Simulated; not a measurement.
Ga3BSb4, ordered on the zincblende lattice (Amm2) with 8 atoms a cell, relaxed with r2SCAN. Space group Amm2 (No. 38), orthorhombic; conventional cell a = 4.177 Å, b = 8.379 Å, c = 11.883 Å, 26.00 Å³ an atom. B is surrounded by 4 Sb at 2.36–2.47 Å; Ga is surrounded by 4 Sb at 2.57–2.68 Å; Ga is surrounded by 4 Sb at 2.58–2.63 Å; Sb is surrounded by 2 B at 2.47 Å and 2 Ga at 2.68 Å; Sb is surrounded by 1 B at 2.36 Å and 3 Ga at 2.63 Å; Sb is surrounded by 4 Ga at 2.57–2.58 Å.

The questions ask for values computed with a plane-wave code on this geometry. (Calculated; non-magnetic; the phase may be known or hypothetical.)

Given (6×4×4 mesh): The r2SCAN gap is indirect, 0.03 eV (Σ₀–Γ (0.80 of the way from Σ₀) to Γ), below the direct gap of 0.08 eV at Γ. (This is within a few times the smearing of 0.02 eV, so the filling near the edges can be smeared.)

(1) What does PBE give for the gap (6×4×4 mesh)?

(2) How does the gap change from r2SCAN to PBE+SOC (6×4×4)?

(3) Estimate the gap with HSE06 on 4×2×2.

Answers

(1) With PBE the valence top at Σ₀–Γ (0.80 of the way from Σ₀) and the conduction bottom at Γ–S (0.30 of the way from Γ) reach the same energy, so the least gap is zero; the least direct gap is 0.03 eV.

(2) PBE+SOC gives no gap: the lowest nominally empty band dips 0.04 eV below the top of the last filled one (its bottom at Γ–S (0.50 of the way from Γ), the top at Γ), so the cell is a metal or semimetal at this level. Spin-orbit coupling itself accounts for -0.04 eV.

(3) With HSE06 the gap is 0.20 eV and direct, at Γ. The gap differs by +0.17 eV from r2SCAN's.

Only the levels marked +SOC include spin-orbit coupling.

Where an edge lies off the special points, it is a point of the mesh or the k point where a search put PBE's edge or least direct gap, reused for the other functionals, whose own edges may lie a little apart.

The meshes of the hybrids are coarse, so their gaps aren't converged to the digits shown.

Cost: 6 timed runs behind this (inputs of 8 atoms) took 11 to 81 s of wall time each (median 34 s), on 4 threads of Intel Xeon Platinum 8581C (Emerald Rapids). Among them: r2SCAN single point, 11 s; PBE band structure, 11 s; PBE relaxation, 25 s; r2SCAN relaxation, 47 s; HSE06 single point, 81 s. Launch command: `dft run input.yaml --threads 4 --pin off --max-ram 6451MiB --backend cpu --events-out ev --progress --plain --runs-dir out`. The times give a sense of scale, and aren't a controlled comparison. The hosts were shared, and the program was a development build.
